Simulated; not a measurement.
PbF4: from a trial structure to a relaxed crystal

All numbers below come from DFT PBE, scalar-relativistic, plane waves, PAW. Cutoff 420 eV, Γ-centred k mesh, Gaussian smearing, no spin polarisation in the final step.

The start puts PbF4 on the sites of a reported ScAg4 cell (I4/m, No. 87), with Pb in place of Sc, F in place of Ag, at a guessed volume.

```yaml
crystal:
  lattice:
    - [-3.04814, 3.04814, 1.88647]
    - [3.04814, -3.04814, 1.88647]
    - [3.04814, 3.04814, -1.88647]
  atoms:
    - { symbol: Pb, position: [0.00000, 0.00000, 0.00000] }
    - { symbol: F, position: [0.60000, 0.20000, 0.80000] }
    - { symbol: F, position: [0.80000, 0.60000, 0.40000] }
    - { symbol: F, position: [0.40000, 0.80000, 0.20000] }
    - { symbol: F, position: [0.20000, 0.40000, 0.60000] }
```

Cell and atoms relax at zero pressure; the relaxation can't lower the symmetry of the start. After a coarse first stage the cell is made exact in the group found at 0.06 Å.

Energies over the elements count from the elements' standard structures at the same level (F₂ as a molecule), with no empirical corrections.

(1) Which crystal results?

(2) What are its volume, energy, density and gap?

Results:

(1) It keeps I4/m (No. 87), but not the shape of the type it started on. Conventional cell: a = 7.506 Å, c = 2.977 Å. Around Pb lie 8 F at 2.26 Å; around F lie 2 Pb at 2.26 Å and 2 F at 2.41 Å.

```xyz
5
Lattice="-3.7528 3.7528 1.4886 3.7528 -3.7528 1.4886 3.7528 3.7528 -1.4886" Properties=species:S:1:pos:R:3 pbc="T T T"
Pb    0.0000    0.0000    0.0000
F     2.1123    4.2081    0.0000
F     0.4553    1.6406    1.4886
F     1.6406   -0.4553    1.4886
F     3.2976    2.1123    0.0000
```

(2) The volume per atom is 16.8 Å³, the density is 5.6 g/cm³ and the energy over the elements is -1.550 eV/atom. The gap on the 10×10×10 mesh is 1.11 eV.

The final run used a 10×10×10 mesh on its 5-atom cell and 0.02 eV smearing. No dispersion correction is applied, so the spacing between layers, chains or molecules is poorly fixed, and with it the volume and density. Spin–orbit coupling is left out. A structure relaxed within its symmetry needn't be a true minimum.

Cost: 3 runs of about 4.6 core-minutes in all, on Arm Neoverse V2 (shared hosts).